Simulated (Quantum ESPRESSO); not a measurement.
# Simulated XPS, UPS and emission spectra of KZnF3, part 9 of 21

Wanted: projected DOS of KZnF3, weighted into photoemission and X-ray emission spectra, at several levels of theory.

Quantum ESPRESSO 7.5; DFT, PBE, plane waves, ultrasoft GBRV pseudopotentials, scalar-relativistic (the session's first sound run).

So far, pressure (GPa): step 2 (the base run: self-consistent run) 3.95; step 6 (LDA ultrasoft GBRV, potentials gbrv-LDA-1.5) -5.31.

## (10) With PBEsol: self-consistent run

This step: DFT, PBEsol, plane waves, ultrasoft GBRV pseudopotentials, scalar-relativistic (Quantum ESPRESSO 7.5).

The run is repeated with PBEsol on the same cell, to see how much the levels hang on the functional.

scf.in

```
&control
  calculation = 'scf'
  prefix = 'pes'
  outdir = './tmp'
  pseudo_dir = './pp'
  tprnfor = .true.
  tstress = .true.
/
&system
  ibrav = 0
  nat = 5
  ntyp = 3
  ecutwfc = 40.0
  ecutrho = 200.0
  occupations = 'smearing'
  nbnd = 39
  smearing = 'fd'
  degauss = 0.00147
/
&electrons
  conv_thr = 3e-08
  mixing_beta = 0.5
  electron_maxstep = 120
/
ATOMIC_SPECIES
Zn 65.3800 zn_pbesol_v1.uspp.F.UPF
K 39.0983 k_pbesol_v1.4.uspp.F.UPF
F 18.9984 f_pbesol_v1.4.uspp.F.UPF
CELL_PARAMETERS angstrom
 4.050000000 0.000000000 0.000000000
 0.000000000 4.050000000 0.000000000
 0.000000000 0.000000000 4.050000000
ATOMIC_POSITIONS crystal
Zn 0.500000000 0.500000000 0.500000000
K 0.000000000 0.000000000 0.000000000
F 0.500000000 0.000000000 0.500000000
F 0.000000000 0.500000000 0.500000000
F 0.500000000 0.500000000 0.000000000
K_POINTS automatic
6 6 6 0 0 0
```

Command:

```bash
OMP_NUM_THREADS=1 mpirun -n 4 pw.x -nk 4 -in scf.in > scf.out
```

The log of the run:

```text
[banner, memory and clock lines left out]
Program PWSCF v.7.5 starts

          URL

     Message from routine setup:
     using ibrav=0 with symmetry is DISCOURAGED, use correct ibrav instead

     G-vector sticks info

     bravais-lattice index     =            0
     lattice parameter (alat)  =       7.6534  a.u.
     unit-cell volume          =     448.2927 (a.u.)^3
     number of atoms/cell      =            5
     number of atomic types    =            3
     number of electrons       =        50.00
     number of Kohn-Sham states=           39
     kinetic-energy cutoff     =      40.0000  Ry
     charge density cutoff     =     200.0000  Ry
     scf convergence threshold =      3.0E-08
     mixing beta               =       0.5000
     number of iterations used =            8  plain     mixing
     Exchange-correlation= SLA  PW   PSX  PSC
                           (   1   4  10   8   0   0   0)

     celldm(1)=   7.653391  celldm(2)=   0.000000  celldm(3)=   0.000000
     celldm(4)=   0.000000  celldm(5)=   0.000000  celldm(6)=   0.000000

     crystal axes: (cart. coord. in units of alat)
               a(1) = (   1.000000   0.000000   0.000000 )
               a(2) = (   0.000000   1.000000   0.000000 )
               a(3) = (   0.000000   0.000000   1.000000 )

     reciprocal axes: (cart. coord. in units 2 pi/alat)
               b(1) = (  1.000000  0.000000  0.000000 )
               b(2) = (  0.000000  1.000000  0.000000 )
               b(3) = (  0.000000  0.000000  1.000000 )

     PseudoPot. # 1 for Zn read from file:
     ./pp/zn_pbesol_v1.uspp.F.UPF
     Pseudo is Ultrasoft, Zval = 20.0
     Generated by new atomic code, or converted to UPF format
     Using radial grid of  943 points,  6 beta functions with:
                l(1) =   0
                l(2) =   0
                l(3) =   1
                l(4) =   1
                l(5) =   2
                l(6) =   2
     Q(r) pseudized with  8 coefficients,  rinner =    1.100   1.100   1.100
                                                       1.100   1.100

     PseudoPot. # 2 for K  read from file:
     ./pp/k_pbesol_v1.4.uspp.F.UPF
     Pseudo is Ultrasoft + core correction, Zval =  9.0
     Generated by new atomic code, or converted to UPF format
     Using radial grid of  841 points,  6 beta functions with:
                l(1) =   0
                l(2) =   0
                l(3) =   1
                l(4) =   1
                l(5) =   2
                l(6) =   2
     Q(r) pseudized with  6 coefficients,  rinner =    1.500   1.500   1.500
                                                       1.500   1.500

     PseudoPot. # 3 for F  read from file:
     ./pp/f_pbesol_v1.4.uspp.F.UPF
     Pseudo is Ultrasoft, Zval =  7.0
     Generated by new atomic code, or converted to UPF format
     Using radial grid of  799 points,  4 beta functions with:
                l(1) =   0
                l(2) =   0
                l(3) =   1
                l(4) =   1
     Q(r) pseudized with  8 coefficients,  rinner =    0.950   0.950   0.950

     atomic species   valence    mass     pseudopotential
     Zn               20.00    65.38000     Zn( 1.00)
     K                 9.00    39.09830     K ( 1.00)
     F                 7.00    18.99840     F ( 1.00)

     48 Sym. Ops., with inversion, found

   Cartesian axes

     site n.     atom                  positions (alat units)
         1        Zn     tau(   1) = (   0.5000000   0.5000000   0.5000000  )
         2        K      tau(   2) = (   0.0000000   0.0000000   0.0000000  )
         3        F      tau(   3) = (   0.5000000   0.0000000   0.5000000  )
         4        F      tau(   4) = (   0.0000000   0.5000000   0.5000000  )
         5        F      tau(   5) = (   0.5000000   0.5000000   0.0000000  )

     number of k points=    20  Fermi-Dirac smearing, width (Ry)=  0.0015
                       cart. coord. in units 2pi/alat
        k(    1) = (   0.0000000   0.0000000   0.0000000), wk =   0.0092593
        k(    2) = (   0.0000000   0.0000000   0.1666667), wk =   0.0555556
        k(    3) = (   0.0000000   0.0000000   0.3333333), wk =   0.0555556
        k(    4) = (   0.0000000   0.0000000  -0.5000000), wk =   0.0277778
        k(    5) = (   0.0000000   0.1666667   0.1666667), wk =   0.1111111
        k(    6) = (   0.0000000   0.1666667   0.3333333), wk =   0.2222222
        k(    7) = (   0.0000000   0.1666667  -0.5000000), wk =   0.1111111
        k(    8) = (   0.0000000   0.3333333   0.3333333), wk =   0.1111111
        k(    9) = (   0.0000000   0.3333333  -0.5000000), wk =   0.1111111
        k(   10) = (   0.0000000  -0.5000000  -0.5000000), wk =   0.0277778
        k(   11) = (   0.1666667   0.1666667   0.1666667), wk =   0.0740741
        k(   12) = (   0.1666667   0.1666667   0.3333333), wk =   0.2222222
        k(   13) = (   0.1666667   0.1666667  -0.5000000), wk =   0.1111111
        k(   14) = (   0.1666667   0.3333333   0.3333333), wk =   0.2222222
        k(   15) = (   0.1666667   0.3333333  -0.5000000), wk =   0.2222222
        k(   16) = (   0.1666667  -0.5000000  -0.5000000), wk =   0.0555556
        k(   17) = (   0.3333333   0.3333333   0.3333333), wk =   0.0740741
        k(   18) = (   0.3333333   0.3333333  -0.5000000), wk =   0.1111111
        k(   19) = (   0.3333333  -0.5000000  -0.5000000), wk =   0.0555556
        k(   20) = (  -0.5000000  -0.5000000  -0.5000000), wk =   0.0092593

     Dense  grid:    21367 G-vectors     FFT dimensions: (  36,  36,  36)

     Smooth grid:    15419 G-vectors     FFT dimensions: (  32,  32,  32)

     Initial potential from superposition of free atoms

     starting charge      49.4962, renormalised to      50.0000
     Starting wfcs are   33 randomized atomic wfcs +    6 random wfcs

     per-process dynamical memory:    36.7 Mb

     Self-consistent Calculation

     iteration #  1     ecut=    40.00 Ry     beta= 0.50
     Davidson diagonalization with overlap
     ethr =  1.00E-02,  avg # of iterations =  6.9

     total energy              =    -663.88405960 Ry
     estimated scf accuracy    <       0.71187506 Ry

     iteration #  2     ecut=    40.00 Ry     beta= 0.50
     Davidson diagonalization with overlap
     ethr =  1.42E-03,  avg # of iterations =  2.2

     total energy              =    -664.11853677 Ry
     estimated scf accuracy    <       0.28466908 Ry

     iteration #  3     ecut=    40.00 Ry     beta= 0.50
     Davidson diagonalization with overlap
     ethr =  5.69E-04,  avg # of iterations =  2.0

     total energy              =    -664.16179104 Ry
     estimated scf accuracy    <       0.00826166 Ry

     iteration #  4     ecut=    40.00 Ry     beta= 0.50
     Davidson diagonalization with overlap
     ethr =  1.65E-05,  avg # of iterations =  6.2

     total energy              =    -664.16335998 Ry
     estimated scf accuracy    <       0.00184486 Ry

     iteration #  5     ecut=    40.00 Ry     beta= 0.50
     Davidson diagonalization with overlap
     ethr =  3.69E-06,  avg # of iterations =  2.0

     total energy              =    -664.16339746 Ry
     estimated scf accuracy    <       0.00026783 Ry

     iteration #  6     ecut=    40.00 Ry     beta= 0.50
     Davidson diagonalization with overlap
     ethr =  5.36E-07,  avg # of iterations =  2.4

     total energy              =    -664.16348815 Ry
     estimated scf accuracy    <       0.00007890 Ry

     iteration #  7     ecut=    40.00 Ry     beta= 0.50
     Davidson diagonalization with overlap
     ethr =  1.58E-07,  avg # of iterations =  2.0

     total energy              =    -664.16350453 Ry
     estimated scf accuracy    <       0.00000012 Ry

     iteration #  8     ecut=    40.00 Ry     beta= 0.50
     Davidson diagonalization with overlap
     ethr =  2.42E-10,  avg # of iterations =  4.8

     total energy              =    -664.16350477 Ry
     estimated scf accuracy    <       0.00000003 Ry

     iteration #  9     ecut=    40.00 Ry     beta= 0.50
     Davidson diagonalization with overlap
     ethr =  6.49E-11,  avg # of iterations =  2.5

     End of self-consistent calculation

          k = 0.0000 0.0000 0.0000 (  1935 PWs)   bands (ev):

  -117.3415 -71.7174 -71.7174 -71.7174 -22.1793 -16.7827 -16.1373 -16.1373
    -5.7303  -5.7303  -5.7303   0.5268   0.5268   0.5268   1.2087   1.2087
     1.2087   1.5417   1.5417   2.6512   2.6512   2.6512   2.8599   2.8599
     2.8599   8.3802  13.3268  13.3268  13.9768  15.6798  15.6798  15.6798
    18.6908  18.6908  18.6908  23.8208  23.8208  23.8209  24.6065

          k = 0.0000 0.0000 0.1667 (  1903 PWs)   bands (ev):

  -117.3415 -71.7174 -71.7174 -71.7174 -22.1734 -16.7496 -16.1683 -16.1355
    -5.7285  -5.7176  -5.7176   0.0109   0.5396   0.5396   1.1196   1.1196
     1.2098   1.5418   1.8352   2.5945   2.6831   2.6831   2.8315   2.8758
     2.8758   8.9259  13.5175  13.5545  14.2632  15.6923  15.6923  15.7545
    18.4749  18.8983  18.8983  22.9029  22.9029  23.2616  23.4565

          k = 0.0000 0.0000 0.3333 (  1924 PWs)   bands (ev):

  -117.3415 -71.7175 -71.7174 -71.7174 -22.1617 -16.6711 -16.2424 -16.1319
    -5.7271  -5.6940  -5.6940  -0.6277   0.5899   0.5899   0.9287   0.9287
     1.2120   1.5422   1.8873   2.4842   2.6931   2.6931   2.9492   2.9492
     2.9551  10.2136  13.3918  14.0360  15.3845  15.7096  15.7096  15.9170
    18.0499  19.4939  19.4939  21.4809  21.5657  21.5657  22.3686

          k = 0.0000 0.0000-0.5000 (  1936 PWs)   bands (ev):

  -117.3415 -71.7175 -71.7174 -71.7174 -22.1558 -16.6202 -16.2910 -16.1302
    -5.7263  -5.6820  -5.6820  -0.8763   0.6611   0.6611   0.7915   0.7915
     1.2131   1.5424   1.8220   2.4307   2.6847   2.6847   2.9952   2.9952
     3.0531  11.1837  12.8866  14.2932  15.7147  15.7147  16.0065  16.8199
    17.2031  20.3802  20.3802  20.4317  20.4317  20.5830  21.9826

          k = 0.0000 0.1667 0.1667 (  1909 PWs)   bands (ev):

[...]
18.0491  19.0531  19.2969  21.7098  21.8710  23.1922  24.0638

          k = 0.0000 0.1667 0.3333 (  1915 PWs)   bands (ev):

[...]
17.6098  19.3630  19.6342  20.3891  20.7996  21.9451  23.5916

          k = 0.0000 0.1667-0.5000 (  1920 PWs)   bands (ev):

[...]
17.1719  18.8467  19.4551  20.0480  20.6047  21.7215  23.1139

          k = 0.0000 0.3333 0.3333 (  1915 PWs)   bands (ev):

[...]
17.0797  18.7311  18.7351  20.1546  20.8804  20.9832  24.3665

          k = 0.0000 0.3333-0.5000 (  1912 PWs)   bands (ev):

[...]
17.1581  17.6681  18.3763  19.6458  20.7558  21.1560  24.4401

          k = 0.0000-0.5000-0.5000 (  1924 PWs)   bands (ev):

[...]
17.3385  17.4054  17.9308  19.6110  19.6110  21.5254  24.9498

          k = 0.1667 0.1667 0.1667 (  1905 PWs)   bands (ev):

[...]
18.3603  18.3603  19.7961  20.4345  22.5670  22.5670  23.8960

          k = 0.1667 0.1667 0.3333 (  1912 PWs)   bands (ev):

[...]
17.6764  19.1055  19.1153  19.9017  21.3163  21.8758  23.6438

          k = 0.1667 0.1667-0.5000 (  1918 PWs)   bands (ev):

[...]
17.1955  18.4942  19.0504  19.9696  20.2885  22.1269  23.3794

          k = 0.1667 0.3333 0.3333 (  1920 PWs)   bands (ev):

[...]
17.5428  17.9885  19.1462  19.6948  20.7885  21.1692  24.0506

          k = 0.1667 0.3333-0.5000 (  1910 PWs)   bands (ev):

[...]
17.2615  17.7553  18.6165  19.5965  20.1580  21.2043  24.2222

          k = 0.1667-0.5000-0.5000 (  1932 PWs)   bands (ev):

[...]
17.2364  17.3534  18.2890  19.5805  19.5805  20.8661  24.6238

          k = 0.3333 0.3333 0.3333 (  1926 PWs)   bands (ev):

[...]
17.6452  18.3747  18.3747  20.0187  20.1328  20.1328  24.4137

          k = 0.3333 0.3333-0.5000 (  1902 PWs)   bands (ev):

[...]
17.2121  18.0630  18.9639  19.2215  19.2927  20.2938  24.7150

          k = 0.3333-0.5000-0.5000 (  1920 PWs)   bands (ev):

  -117.3415 -71.7175 -71.7175 -71.7175 -22.1305 -16.3097 -16.2943 -16.2943
    -5.8734  -5.8734  -5.8357  -1.4723  -0.6440  -0.4844   0.2790   0.4133
     0.4133   2.7408   2.7428   2.7428   3.1082   3.1082   3.2320   4.2277
     4.6751  12.9069  13.3219  13.3219  15.1693  15.9870  17.0449  17.2521
    17.5174  17.5174  18.7251  19.2587  19.2587  19.3598  25.3494

          k =-0.5000-0.5000-0.5000 (  1904 PWs)   bands (ev):

  -117.3415 -71.7175 -71.7175 -71.7175 -22.1277 -16.2900 -16.2900 -16.2900
    -5.8977  -5.8977  -5.8977  -1.6305  -0.6428  -0.6428   0.3341   0.3341
     0.3341   2.7894   2.7894   2.7894   3.2365   3.2365   3.2365   4.6758
     4.6758  13.0186  13.0186  13.0186  14.8602  16.8059  17.2026  17.2026
    18.0223  18.0223  18.0223  18.8769  18.8769  18.8769  26.6799

     the Fermi energy is     6.5707 ev

!    total energy              =    -664.16350477 Ry
     estimated scf accuracy    <       0.00000002 Ry
     smearing contrib. (-TS)   =       0.00000000 Ry
     internal energy E=F+TS    =    -664.16350477 Ry

     The total energy is F=E-TS. E is the sum of the following terms:
     one-electron contribution =    -550.95989096 Ry
     hartree contribution      =     297.59646467 Ry
     xc contribution           =     -78.58688871 Ry
     ewald contribution        =    -332.21318977 Ry

     convergence has been achieved in   9 iterations

     Forces acting on atoms (cartesian axes, Ry/au):

     atom    1 type  1   force =     0.00000000    0.00000000    0.00000000
     atom    2 type  2   force =     0.00000000    0.00000000    0.00000000
     atom    3 type  3   force =     0.00000000    0.00000000    0.00000000
     atom    4 type  3   force =     0.00000000    0.00000000    0.00000000
     atom    5 type  3   force =     0.00000000    0.00000000    0.00000000

     Total force =     0.000000     Total SCF correction =     0.000000

     Computing stress (Cartesian axis) and pressure

          total   stress  (Ry/bohr**3)                   (kbar)     P=       -4.14
  -0.00002817   0.00000000   0.00000000           -4.14        0.00        0.00
   0.00000000  -0.00002817   0.00000000            0.00       -4.14        0.00
   0.00000000   0.00000000  -0.00002817            0.00        0.00       -4.14

     XML data file, charge density, pseudopotentials, collected wavefunctions

                                        0.00s GPU  (     207 calls)
```

It took 7 s on 4 MPI ranks of Arm Neoverse V1, shared host; 28 s of CPU time.

This step gave:

```yaml
free_energy: -9036.4048 eV
fermi_energy: 6.571 eV
pressure: -0.414 GPa
gap_on_the_k_mesh: 3.704 eV
```

For the pressure, step 2 gave 3.95 GPa; this run, with PBEsol ultrasoft GBRV and potentials gbrv-PBEsol-1.5, gives -0.414 GPa.

(Part 9 of 21 ends here.)

[Logs are printed without paths, hosts, clocks, repeated set-up lines and the standing remarks that a program may print on its own settings, such as how far it seeks lower states.]

[Hosts, paths, dates, database ids (printed as entryN), source tags and the programs' standing remarks are cut or masked in the printed files.]

[Maps of the electrostatic potential energy from the unnamed code leave out the sawtooth potential of an applied field or a dipole correction, so their vacuum need not be flat; work functions include it.]

[Peak lists hold at most the 14 tallest peaks of each spectrum; further lines can be left out.]
